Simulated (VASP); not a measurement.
Write the native input for VASP 6.6.1 that does the following.

```yaml
Task: single point
Functional: LDA
Potentials_or_basis: VASP PAW PBE potentials, release 64 (Ho, S)
Cutoff: 520 eV
k_mesh: 6 × 6 × 6
Occupations: gaussian, width 0.05 eV
Spin: collinear spin, typed start
Starting_moments: "[4.0, 0.0] μB"
Hubbard_terms: Ho f U = 2.0 eV, J = 0.9 eV
Dipole_correction: no
LDAUTYPE: 1
Hund's_J: 0.9
Further_INCAR_settings: ALGO = Normal; EDIFF = 1e-06; NBANDS = 24
```

The structure of HoS lies in POSCAR:

```
HoS
1.0
    0.0000000000      2.7305000700      2.7305000700
    2.7305000700      0.0000000000      2.7305000700
    2.7305000700      2.7305000700      0.0000000000
Ho S
1 1
Direct
    0.5000000000      0.5000000000      0.5000000000
    0.0000000000      0.0000000000      0.0000000000
```

The cell comes from a database or a generator and needn't be the stable form of this composition.

One way to write it, as run:

INCAR

```
SYSTEM = HoS
PREC = Accurate
ENCUT = 520
EDIFF = 1E-6
ISMEAR = 0
SIGMA = 0.05
LREAL = .FALSE.
LASPH = .TRUE.
NELM = 150
ALGO = Normal
ISIF = 2
LWAVE = .FALSE.
LCHARG = .FALSE.
ISPIN = 2
MAGMOM = 4 0
LORBIT = 11
LMAXMIX = 6
LDAU = .TRUE.
LDAUTYPE = 1
LDAUL = 3 -1
LDAUU = 2 0
LDAUJ = 0.9 0
LDAUPRINT = 1
GGA = CA
NBANDS = 24
```

KPOINTS

```
regular mesh
0
G
  6 6 6
  0 0 0
```

Potentials or basis: VASP PAW PBE potentials, release 64 (Ho, S).

Launch:

```bash
$ cat potpaw_PBE.64/Ho/POTCAR potpaw_PBE.64/S/POTCAR > POTCAR
$ mpirun -np 1 vasp_std > vasp.out
```

Results of the run:

The pressure is -1.7 GPa and the band gap on the k mesh is none (metal or under the smearing width). The net moment is 3.48 μB per cell and the site moments are Ho +3.50; S -0.01 μB. The valence electrons inside the program's atomic spheres are Ho 18.59; S 3.75.

Caveat: the magnetic or orbital state may not be the lowest; the PAW data sets were made with another functional, which shifts forces and pressure a little; spin-orbit coupling is left out, which moves the levels of the heavy elements.

It took 50 s on 1 thread of Intel(R) Xeon(R) Platinum 8488C (Sapphire Rapids), on a shared host, peak memory 0.18 GiB.
